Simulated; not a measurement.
**VO (element-swapped structure): how the settings move a relaxation**

Aim: see which settings change the result for VO (element-swapped structure), by how much, and at what cost.

Computed with an electronic-structure code (reference: DFT r2SCAN+U, plane waves, PAW, scalar-relativistic, collinear spin, unless a step's input says otherwise).

1 further run of the same task is left out (it didn't finish).

### 1 The starting structure

Symmetry: Fm-3m, No. 225, cubic system. The conventional cell has a = 4.300 Å, b = 4.300 Å, c = 4.300 Å, α = 90.00°, β = 90.00°, γ = 90.00°. V (site symmetry m-3m) has 6 O at 2.15 Å as nearest neighbours. O (site symmetry m-3m) is surrounded by 6 V at 2.15 Å.

As a file:

```cif
data_structure
_symmetry_space_group_name_H-M 'P 1'
_symmetry_Int_Tables_number 1
_cell_length_a 5.2658
_cell_length_b 5.2658
_cell_length_c 5.2658
_cell_angle_alpha 33.557
_cell_angle_beta 33.557
_cell_angle_gamma 33.557
_cell_volume 39.74
loop_
_atom_site_label
_atom_site_type_symbol
_atom_site_fract_x
_atom_site_fract_y
_atom_site_fract_z
_atom_site_occupancy
V1 V 0.00000 0.00000 0.00000 1
V2 V 0.50000 0.50000 0.50000 1
O1 O 0.25000 0.25000 0.25000 1
O2 O 0.75000 0.75000 0.75000 1
```

### 2 The reference run

The input, input.yaml:

```yaml
crystal:
  lattice:
    - [4.29954063, 2.14977032, 2.14977032]
    - [2.14977032, 4.29954063, 2.14977032]
    - [2.14977032, 2.14977032, 4.29954063]
  atoms:
    - { symbol: V, position: [0.0, 0.0, 0.0], spin: 2.3 }
    - { symbol: V, position: [0.5, 0.5, 0.5], spin: -2.3 }
    - { symbol: O, position: [0.25, 0.25, 0.25] }
    - { symbol: O, position: [0.75, 0.75, 0.75] }
kpoints:
  mp_grid: { grid: [7, 7, 7], shift: [0, 0, 0] }
magnetization:
  spin_polarized: true
scf:
  occupations: { method: fermi_dirac }
hamiltonian:
  pseudopotentials: { kind: paw }
  xc: r2scan
  hubbard:
    projectors: all-electron-ortho-atomic
    sites: [{ species: V, l: d, u_eff: 2.44 }]
basis:
  ecutwfc: 500
output:
  forces: true
  stress: true
  eigenvalues: true
relax:
  max_steps: 40
  cell: {}
```

The run is started by

```
> dft run input.yaml --threads 1 --pin off --max-ram 2560MiB --backend cpu --events-out ev --progress --plain --runs-dir out
```

Standard output (excerpt; [...] marks lines left out):

```text
Warning: RAYON_NUM_THREADS=1 ignored (pool sized by the plan → 1); use --threads N
[...]
V: projections on atomic orbitals take those of the free atom [Ne] 3s2 3p6 3d3 4s2, of charge +0.00 (hamiltonian.pseudopotentials.projection_atoms); the dataset's partial waves leave at most 5.8e-7 of an orbital's norm unspanned inside its sphere
O: projections on atomic orbitals take those of the free atom [He] 2s2 2p4, of charge +0.00 (hamiltonian.pseudopotentials.projection_atoms); the dataset's partial waves leave at most 1.9e-8 of an orbital's norm unspanned inside its sphere
[...]
Pseudopotentials: kind: paw
Pseudopotential: V, paw, valence charge 13, recommended cutoff 500 eV (meta_gga), V.paw
Pseudopotential: O, paw, valence charge 6, recommended cutoff 500 eV (meta_gga), O.paw
Functional definition: r2SCAN
[...]
Crystal: 4 atoms, lattice volume = 39.741 Å³
Basis set: ecut = 500 eV, 1033 PW (Γ), FFT grids on a1−a3, a2−a3, a3, exchange–correlation on 96×96×160 points (64 copies of the dense FFT grid, shifted against one another)
Bands: 26, of which v1, the nominal top of the filled ones, is band 19 counted from 1 (18 counted from 0)
Symmetry: 12 space group operations
Space group: R-3m (ITA 166), of the structure as read, at distance tolerance 3.4e-5 Å
Magnetic group: BNS 166.102 (UNI 1332), of the structure as read, at distance tolerance 3.4e-5 Å
k-points: 44 of 343
[...]
Starting moments: Σ|m| = 4.6 μB on 2 of 4 sites
[...]
Spin contamination: 2.8426 ħ² per cell (⟨S²⟩ above its minimum at these occupations)
Per-site moments (μB) at R_I (Å): [(2.277644809642983, 0.8999070880363005), (-2.277644809642982, 0.8999070880363008), (1.2304556014417504e-16, 0.8999070880363005), (-8.975982166214813e-17, 0.8999070880363005)]
Free energy (F): -6973.151579 eV
[...]
E sigma→0 (E₀):  -6973.151579 eV
Entropy (-TS):   -0.000000 eV (-0.000 meV/atom)
Fermi energy:    15.376350 eV
[...]
--- Forces (eV/Å), atoms counted from 1 ---
  atom   1  V     -0.00000000     0.00000000    -0.00000000
  atom   2  V      0.00000000    -0.00000000     0.00000000
  atom   3  O     -0.00000000    -0.00000000    -0.00000000
  atom   4  O      0.00000000     0.00000000     0.00000000
[...]
--- Stress (GPa, compression-positive) ---
        0.023965      -0.001403      -0.001403
       -0.001403       0.023965      -0.001403
       -0.001403      -0.001403       0.023965
  P = ⅓ Tr σ = 0.0240 GPa (0.240 kbar)
--- Band table (eV; the first three rows and the last of 88) ---
[...]
--- Relaxed structure (4 steps of the walk, 4 accepted, 1 SCFs on fresh bases) ---
  F+E_penalty+E_count = -6973.15157938 eV   max|allowed force component| = 1.008e-28 eV/Å   (the final SCF, on the basis selected at the relaxed cell)
  cell:  # Å, volume = 41.4015 Å³
    - [4.261487148411862, 2.031311379973963, 2.031311379973963]
    - [2.031311379973963, 4.261487148411862, 2.031311379973963]
    - [2.031311379973963, 2.031311379973963, 4.261487148411863]
  atoms:
    - { symbol: V, position: [1.8290823689797147e-34, -3.0235851386004456e-34, 5.599231746895189e-35] }
    - { symbol: V, position: [0.5, 0.5, 0.5] }
    - { symbol: O, position: [0.25000000000000006, 0.25000000000000006, 0.25] }
    - { symbol: O, position: [0.75, 0.75, 0.75] }
```

Run time: 74 s. Hardware: 1 thread of Arm Neoverse V2, shared host; peak memory 0.62 GiB.

### 3 Changing settings: n_extra_bands 32

Changes to input.yaml since step 2:

```diff
@@ -16,2 +16,3 @@
   occupations: { method: fermi_dirac }
+  n_extra_bands: 32
 hamiltonian:
```

The run is started by

```
> dft run input.yaml --threads 1 --pin off --max-ram 2560MiB --backend cpu --events-out ev --progress --plain --runs-dir out
```

Standard output (excerpt; [...] marks lines left out):

```text
Warning: RAYON_NUM_THREADS=1 ignored (pool sized by the plan → 1); use --threads N
[...]
V: projections on atomic orbitals take those of the free atom [Ne] 3s2 3p6 3d3 4s2, of charge +0.00 (hamiltonian.pseudopotentials.projection_atoms); the dataset's partial waves leave at most 5.8e-7 of an orbital's norm unspanned inside its sphere
O: projections on atomic orbitals take those of the free atom [He] 2s2 2p4, of charge +0.00 (hamiltonian.pseudopotentials.projection_atoms); the dataset's partial waves leave at most 1.9e-8 of an orbital's norm unspanned inside its sphere
scf.n_extra_bands = 32 over 19 filled bands (N_el = 38.0): the run solves 51 bands
[...]
[... 4 set-up lines as earlier in the session ...]
[...]
  atom   4  O      0.00000000     0.00000000     0.00000000
[...]
--- Stress (GPa, compression-positive) ---
        0.023994      -0.001402      -0.001402
       -0.001402       0.023994      -0.001402
       -0.001402      -0.001402       0.023994
  P = ⅓ Tr σ = 0.0240 GPa (0.240 kbar)
--- Band table (eV; the first three rows and the last of 88) ---
[...]
--- Relaxed structure (4 steps of the walk, 4 accepted, 1 SCFs on fresh bases) ---
  F+E_penalty+E_count = -6973.15157938 eV   max|allowed force component| = 2.470e-29 eV/Å   (the final SCF, on the basis selected at the relaxed cell)
  cell:  # Å, volume = 41.4015 Å³
    - [4.261486811554271, 2.0313111251755727, 2.0313111251755727]
    - [2.0313111251755727, 4.261486811554271, 2.0313111251755727]
    - [2.0313111251755727, 2.0313111251755727, 4.261486811554271]
  atoms:
    - { symbol: V, position: [-1.567784887498455e-34, -3.732821164018e-35, 2.3143491185656735e-34] }
    - { symbol: V, position: [0.5, 0.5, 0.5] }
    - { symbol: O, position: [0.25, 0.25, 0.2499999999999999] }
    - { symbol: O, position: [0.75, 0.75, 0.7499999999999999] }
```

Wall time 97 s (1 thread of Arm Neoverse V2, shared host); peak memory 0.66 GiB.

Same state: the changed band count leaves the energy within 0.5 meV/atom. Cost: 67 SCF cycles against 69.

### 4 Changing settings: xc_grid 4, f_tol 0.02, max_displacement 0.5, accuracy medium

Changes to input.yaml since step 2:

```diff
@@ -24,2 +24,3 @@
   ecutwfc: 500
+  xc_grid: 4
 output:
@@ -31 +32,4 @@
   cell: {}
+  f_tol: 0.02
+  max_displacement: 0.5
+accuracy: medium
```

The run is started by

```
> dft run input.yaml --threads 1 --pin off --max-ram 2560MiB --backend cpu --events-out ev --progress --plain --runs-dir out
```

Standard output (excerpt; [...] marks lines left out):

```text
Warning: RAYON_NUM_THREADS=1 ignored (pool sized by the plan → 1); use --threads N
[...]
V: projections on atomic orbitals take those of the free atom [Ne] 3s2 3p6 3d3 4s2, of charge +0.00 (hamiltonian.pseudopotentials.projection_atoms); the dataset's partial waves leave at most 5.8e-7 of an orbital's norm unspanned inside its sphere
O: projections on atomic orbitals take those of the free atom [He] 2s2 2p4, of charge +0.00 (hamiltonian.pseudopotentials.projection_atoms); the dataset's partial waves leave at most 1.9e-8 of an orbital's norm unspanned inside its sphere
[...]
[... 4 set-up lines as earlier in the session ...]
[...]
Crystal: 4 atoms, lattice volume = 39.741 Å³
[...]
  atom   4  O      0.00000000     0.00000000     0.00000000
[...]
--- Stress (GPa, compression-positive) ---
        0.007829      -0.009393      -0.009393
       -0.009393       0.007829      -0.009393
       -0.009393      -0.009393       0.007829
  P = ⅓ Tr σ = 0.0078 GPa (0.078 kbar)
--- Band table (eV; the first three rows and the last of 88) ---
[...]
--- Relaxed structure (4 steps of the walk, 4 accepted, 1 SCFs on fresh bases) ---
  F+E_penalty+E_count = -6973.15157842 eV   max|allowed force component| = 5.870e-29 eV/Å   (the final SCF, on the basis selected at the relaxed cell)
  cell:  # Å, volume = 41.4064 Å³
    - [4.2618979417025535, 2.0317683129925825, 2.0317683129925825]
    - [2.0317683129925825, 4.2618979417025535, 2.0317683129925825]
    - [2.0317683129925825, 2.0317683129925825, 4.2618979417025535]
  atoms:
    - { symbol: V, position: [1.8347690887122766e-34, -3.023730951929876e-34, 5.568610948290885e-35] }
    - { symbol: V, position: [0.5, 0.5, 0.5] }
    - { symbol: O, position: [0.25, 0.25, 0.24999999999999983] }
    - { symbol: O, position: [0.75, 0.75, 0.7499999999999998] }
```

Wall time 74 s (1 thread of Arm Neoverse V2, shared host); peak memory 0.62 GiB.

The changed convergence setting and walk settings doesn't alter the result here (within 0.5 meV/atom).

### 5 A further run, with the input changed

Changes to input.yaml since step 2:

```diff
@@ -16,2 +16,3 @@
   occupations: { method: fermi_dirac }
+  max_iter: 75
 hamiltonian:
@@ -19,5 +20,3 @@
   xc: r2scan
-  hubbard:
-    projectors: all-electron-ortho-atomic
-    sites: [{ species: V, l: d, u_eff: 2.44 }]
+  hubbard: { sites: [{ species: V, l: d, u_eff: 20.0 }] }
 basis:
```

The run is started by

```
> dft run input.yaml --threads 1 --pin off --max-ram 2560MiB --backend cpu --events-out ev --progress --plain --runs-dir out
```

Standard output (excerpt; [...] marks lines left out):

```text
Warning: RAYON_NUM_THREADS=1 ignored (pool sized by the plan → 1); use --threads N
[...]
V: projections on atomic orbitals take those of the free atom [Ne] 3s2 3p6 3d3 4s2, of charge +0.00 (hamiltonian.pseudopotentials.projection_atoms); the dataset's partial waves leave at most 5.8e-7 of an orbital's norm unspanned inside its sphere
O: projections on atomic orbitals take those of the free atom [He] 2s2 2p4, of charge +0.00 (hamiltonian.pseudopotentials.projection_atoms); the dataset's partial waves leave at most 1.9e-8 of an orbital's norm unspanned inside its sphere
[...]
[... 4 set-up lines as earlier in the session ...]
[...]
Crystal: 4 atoms, lattice volume = 39.741 Å³
[...]
--- Stress (GPa, compression-positive) ---
       -0.010824      -0.015089      -0.015089
       -0.015089      -0.010824      -0.015089
       -0.015089      -0.015089      -0.010824
  P = ⅓ Tr σ = -0.0108 GPa (-0.108 kbar)
--- Band table (eV; the first three rows and the last of 88) ---
[...]
--- Relaxed structure (8 steps of the walk, 8 accepted, 2 SCFs on fresh bases) ---
  F+E_penalty+E_count = -6967.19121800 eV   max|allowed force component| = 3.286e-8 eV/Å   (the final SCF, on the basis selected at the relaxed cell)
  cell:  # Å, volume = 51.3243 Å³
    - [4.673358950391726, 2.327810832130572, 2.327810832130572]
    - [2.327810832130572, 4.673358950391726, 2.327810832130572]
    - [2.327810832130572, 2.327810832130572, 4.673358950391725]
  atoms:
    - { symbol: V, position: [-2.104245327405101e-26, -5.711522765962939e-26, 3.907884043524774e-26] }
    - { symbol: V, position: [0.4999999999999997, 0.4999999999999997, 0.5000000000000001] }
    - { symbol: O, position: [0.24999999939493978, 0.24999999939493978, 0.24999999939493978] }
    - { symbol: O, position: [0.75000000060506, 0.75000000060506, 0.7500000006050602] }
```

Wall time 4.4 min (1 thread of Arm Neoverse V2, shared host); peak memory 0.91 GiB.

### 6 A look at that input

The program finished normally, with warnings (end state compared). That alone doesn't make the input a sound one.

Look at the input: hamiltonian.hubbard.sites is [{species: V, l: d, u_eff: 20.0}]; hamiltonian.hubbard.projectors is missing. The U is far outside the few eV that correlated shells need; it reshapes the shell's occupations.

To undo it: set hamiltonian.hubbard.sites to [{species: V, l: d, u_eff: 2.44}] and hamiltonian.hubbard.projectors to all-electron-ortho-atomic.

Changing the Hubbard U moves the energy by +1.49 eV/atom, and the absolute moment goes from 5.67 to 6.03 μB and the final volume goes from 41.40 to 51.32 Å³. The U term adds an energy of its own, so the shift says nothing about which run is better. U shifts the shell's levels, filled ones down and empty ones up and enlarges the moments. Cost: 125 SCF cycles against 69, 4.4 min against 74 s.

### 7 Side by side

| run | ending | energy change | pressure (GPa) | abs. moment (μB) | force (eV/Å) | cycles | time |
| --- | --- | --- | --- | --- | --- | --- | --- |
| reference | converged | 0 | 0.0 | 5.67 | 0.00 | 69 | 74 s |
| 1: n_extra_bands 32 | converged | 0.0 meV/atom | 0.0 | 5.67 | 0.00 | 67 | 97 s |
| 2: xc_grid 4, f_tol 0.02, max_displacement 0.5, accuracy medium | converged | 0.0 meV/atom | 0.0 | 5.67 | 0.00 | 69 | 74 s |
| 3: hubbard.sites [{species: V, l: d, u_eff: 20.0}], projectors left out | converged | +1.49 eV/atom (U changed: no physical gain or loss) | 0.0 | 6.03 | 0.00 | 125 | 4.4 min |

What this shows: Of the converged runs whose energies compare with the reference's, none moves it noticeably. A changed U is a change of model: its shifts are not errors of convergence. Of the variants the dearest is «hubbard.sites [{species: V, l: d, u_eff: 20.0}], projectors left out» (4.4 min), the cheapest «xc_grid 4, f_tol 0.02, max_displacement 0.5, accuracy medium» (74 s), on a shared host.

Caveats on the reference run: its magnetic state comes from one start and may not be the lowest.
